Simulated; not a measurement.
Input

```yaml
crystal:
  lattice:
    - [3.4151816866, 0.0, 0.0]
    - [-1.7075908433, 2.9576340992, 0.0]
    - [0.0, 0.0, 10.9728952503]
  atoms:
    - { symbol: Lu, position: [0.0, 0.0, 0.0] }
    - { symbol: Lu, position: [1.0, 0.0, 0.5] }
    - { symbol: Lu, position: [0.3333333333, 0.6666666667, 0.25] }
    - { symbol: Lu, position: [0.6666666667, 0.3333333333, 0.75] }
hamiltonian:
  xc: lda
  pseudopotentials:
    kind: paw
    paw:
      Lu: "pseudopotentials/Lu.paw"
basis:
  ecutwfc: 420
  fft_grid_basis: typed
kpoints:
  mp_grid: { grid: [12, 12, 4], shift: [0, 0, 0] }
magnetization:
  spin_polarized: false
scf:
  occupations: { method: fermi_dirac, width: 0.1 }
  lower_state_search: "off"
output:
  stress: true
```

Output

```
Warning: the record states the generating functional pbe (its physics header spells it `PBE`), which answers neither for hamiltonian.xc's functional nor for the lda family's — results may be inconsistent (PPs are generated against a specific XC)
Engine: dft, aarch64-unknown-linux-gnu
Pseudopotentials: kind: paw
Pseudopotential: Lu, paw, valence charge 25, recommended cutoff 420 eV (normal) 
Functional definition: SPW92
  exchange = slater_x
  correlation = pw_c
Crystal: 4 atoms, lattice volume = 110.836 Å³
Basis set: ecut = 420 eV, 2149 PW (Γ)
Bands: 60, of which v1, the nominal top of the filled ones, is band 50 counted from 1 (49 counted from 0)
Symmetry: 24 space group operations
Space group: P63/mmc (ITA 194), of the structure as read, at distance tolerance 4.8e-5 Å
k-points: 57 of 576
Non-local potential: Lu, projectors of the file, l = 0: 3, l = 1: 2, l = 2: 2, l = 3: 3
PAW form: soft (Blöchl's): semilocal exchange-correlation on the pseudo side does not see the compensation charge
PAW frozen core: Lu, regenerated for the run's functional, and the local potential with it (the file was generated under x = pbe(κ = 0.804, μ = 0.2195149727645171), c = pbe(β = 0.06672455060314922))
PAW one-centre angular grid: Lu, 590 points (default); XC on 64 Gauss nodes
Initial density: superposition of atomic densities (neutral atoms: chi_scale 0, normalization atom), corrected by the library's trained network
Initial wavefunctions: pseudopotential atomic-orbital guess
Functional: x = slater, c = lda
SCF iter   1: F=—  HF=-57971.951409 eV  |F-HF|=—  |Δ(HF+E_count)|=         —  Δρ=3.83e-3  dr2=8.06e-3  ethr=1.77e-3  ⟨swp⟩=6.6  Hψ=13211  notcnv=0
SCF iter   2: F=—  HF=-57971.944030 eV  |F-HF|=—  |Δ(HF+E_count)|=   7.38e-3  Δρ=2.84e-3  dr2=4.90e-3  ethr=8.06e-6  ⟨swp⟩=3.3  Hψ=9382  notcnv=0
SCF iter   3: F=—  HF=-57971.942252 eV  |F-HF|=—  |Δ(HF+E_count)|=   1.78e-3  Δρ=1.88e-3  dr2=2.30e-3  ethr=4.90e-6  ⟨swp⟩=3.0  Hψ=8038  notcnv=0
SCF iter   4: F=—  HF=-57971.942348 eV  |F-HF|=—  |Δ(HF+E_count)|=   9.58e-5  Δρ=5.12e-4  dr2=3.09e-4  ethr=2.30e-6  ⟨swp⟩=1.0  Hψ=3420  notcnv=0
SCF iter   5: F=—  HF=-57971.942295 eV  |F-HF|=—  |Δ(HF+E_count)|=   5.34e-5  Δρ=1.24e-4  dr2=2.41e-5  ethr=3.09e-7  ⟨swp⟩=2.0  Hψ=6113  notcnv=0
SCF iter   6: F=—  HF=-57971.942293 eV  |F-HF|=—  |Δ(HF+E_count)|=   1.87e-6  Δρ=7.71e-5  dr2=5.29e-6  ethr=2.41e-8  ⟨swp⟩=3.6  Hψ=8787  notcnv=0
SCF iter   7: F=—  HF=-57971.942286 eV  |F-HF|=—  |Δ(HF+E_count)|=   6.32e-6  Δρ=3.10e-5  dr2=5.23e-7  ethr=5.29e-9  ⟨swp⟩=3.0  Hψ=7929  notcnv=0
SCF iter   8: F=—  HF=-57971.942287 eV  |F-HF|=—  |Δ(HF+E_count)|=   5.27e-7  Δρ=9.80e-6  dr2=7.61e-8  ethr=1.00e-10  ⟨swp⟩=4.7  Hψ=22048  notcnv=0
SCF iter   9: F=-57971.942287 eV  HF=-57971.942287 eV  |F-HF|=4.03e-8  |Δ(HF+E_count)|=   3.51e-7  Δρ=5.08e-6  dr2=2.03e-8  ethr=7.61e-11  ⟨swp⟩=7.0  Hψ=18912  notcnv=0
SCF 1 converged in 9 iterations: F = -57971.942287 eV  dr2 = 2.03e-8
SCF converged after 9 iterations
Free energy (F): -57971.942287 eV
Harris-Foulkes:  -57971.942287 eV  (|F-HF|=4.03e-8)
Internal energy: -57971.752658 eV  (E = F + TS)
E sigma→0 (E₀):  -57971.847472 eV
Entropy (-TS):   -0.189629 eV (-47.407 meV/atom)
Fermi energy:    14.222180 eV
--- Per-component energies (eV) ---
  E_band       = 37.538016
  E_kinetic    = 1677.459406
  E_local      = -26504.696138  (includes V_loc(G=0)·N_el)
  E_nonlocal   = 2354.079885
  E_hartree    = 11082.802117
  E_xc         = -863.766148
  E_vxc        = -1029.241257  (∫ρ·V_xc dr)
  E_paw        = -28547.734988  (= ΣΔE_a)
  E_vpaw       = 1374.307765  (= ΣTr[D̂ρ^β])
  E_aug_tail   = 0.000123  (compensation charges beyond the density's cutoff)
  E_ewald      = -17179.171454
  E_core_change = 9.274539  (= ΣΔE_core)
  E_smearing   = -0.189629  (= −TS)
  E_closure    = 0.000000  (closes the sum)
  Σ components = -57971.942287   (vs F -57971.942287, Δ=0.00e0)
--- Stress (GPa, compression-positive) ---
       -3.487108       0.000000      -0.000000
       -0.000000      -3.487108      -0.000000
       -0.000000      -0.000000      -3.534155
  P = ⅓ Tr σ = -3.5028 GPa (-35.028 kbar)
```

Cost: the run behind this (4 atoms in its input) needed 13 s (wall time) on 2 threads of Arm Neoverse V1. The host was shared with other jobs. The program was a development build.
